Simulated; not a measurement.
The elements of this relaxed trial crystal are hidden behind letters.

```
lattice vectors (Å)
   0.0000    2.9251    2.9251
   2.9251    0.0000    2.9251
   2.9251    2.9251    0.0000
fractional positions
X 0.5000 0.5000 0.5000
Z 0.0000 0.0000 0.0000
```

Method: DFT PBE, scalar-relativistic, plane waves, PAW. The final run on the 2-atom cell used 420 eV, a Γ-centred 10×10×10 mesh, 0.02 eV smearing and no spin polarisation.

* Space group: Fm-3m (No. 225)
* Conventional cell: a = 5.850 Å
* Volume per atom: 25.03 Å³
* Density: 5.00 g/cm³
* Formation energy: −0.413 eV/atom
* Gap on the 10×10×10 mesh of the 2-atom cell: 0.46 eV

Energies are uncorrected and count from the elements' standard states at the same level.

Question: X is a p-block element of period 5 and Z is a p-block element of period 3. Which elements are they?

Answer: X = Sn, Z = S, so the formula is SnS, here in the rock salt type. Density times volume gives a mean mass of 5.00 × 25.03/1.6605 = 75.4 u per atom, and this set has 75.4 u. Sn has 6 S at 2.93 Å; around S lie 6 Sn at 2.93 Å. Other sets within the hints have nearly the same mass, so mass alone doesn't settle it; this one was computed.

Kohn–Sham gaps at this level usually fall short of measured ones. A later test with randomly moved atoms came back to the same energy, though modes that don't fit the test's cell weren't probed. Another cell of the same search, in Cmc2_1, lies 37 meV/atom lower, so this cell isn't the stable form at this level.

Cost: 4 of the runs behind this (PBE cell relaxation; inputs of 2 to 4 atoms) needed 6.4 s to 3.1 min of wall time each, on 1 to 4 threads of Arm Neoverse V1. Launch command of the longest: `dft run input.yaml --threads 4 --pin off --max-ram 10240MiB --backend cpu --events-out ev --progress --plain --runs-dir out`. The hosts were shared, so the times are rough. The program was a development build.
